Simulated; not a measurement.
All cells below were computed with PBE (plane-wave PAW, no spin polarisation, atoms fixed as given).

Task: Rank them by the largest force on an atom, smallest first.
A.
La2SbO2 (420 eV, 9×9×9 mesh on the cell that ran, as a rule the primitive one, fermi-dirac 0.1 eV)
```
Sb O La
1.0
     0.00000    4.03718    0.00000
     4.03718    0.00000    0.00000
     2.01859    2.01859   -6.89149
Sb O La
1 2 2
Direct
  0.00000 0.00000 0.00000
  0.25000 0.75000 0.50000
  0.75000 0.25000 0.50000
  0.34400 0.34400 0.31200
  0.65600 0.65600 0.68800
```
B.
ThH2 (420 eV, 10×10×12 mesh on the cell that ran, as a rule the primitive one, fermi-dirac 0.1 eV)
Space group P6/mmm (No. 191). a = 4.061 Å, b = 4.061 Å, c = 2.816 Å, α = 90.00°, β = 90.00°, γ = 120.00°
```csv
atom,site,symmetry,x,y,z
Th,1a,6/mmm,0.0000,0.0000,0.0000
H,2d,-6m2,0.3333,0.6667,0.5000
```
C.
LaCu2Si2 (420 eV, 9×9×9 mesh on the cell that ran, as a rule the primitive one, fermi-dirac 0.1 eV)
```
La Cu Si
1.0
     0.00000    4.13648    0.00000
     4.13648    0.00000    0.00000
     2.06824    2.06824   -5.00886
La Cu Si
1 2 2
Cartesian
  0.0000 0.0000 0.0000
  2.0682 4.1365 -2.5044
  4.1365 2.0682 -2.5044
  2.0682 2.0682 -1.2082
  4.1365 4.1365 -3.8006
```

Result: B (0.00 eV/Å), C (0.22 eV/Å), A (1.43 eV/Å).

Origins: La2SbO2, a known structure type with other elements, at an estimated volume; ThH2, a known structure type with other elements, at an estimated volume; LaCu2Si2, a known structure type with other elements, at an estimated volume. Caveats for one or more cells: odd electron count without spin polarisation, so a magnetic state may lie lower.

Cost: 3 timed runs behind this (inputs of 3 to 5 atoms) took 31 to 85 s of wall time each, on one thread (processor not recorded). The program was a development build.
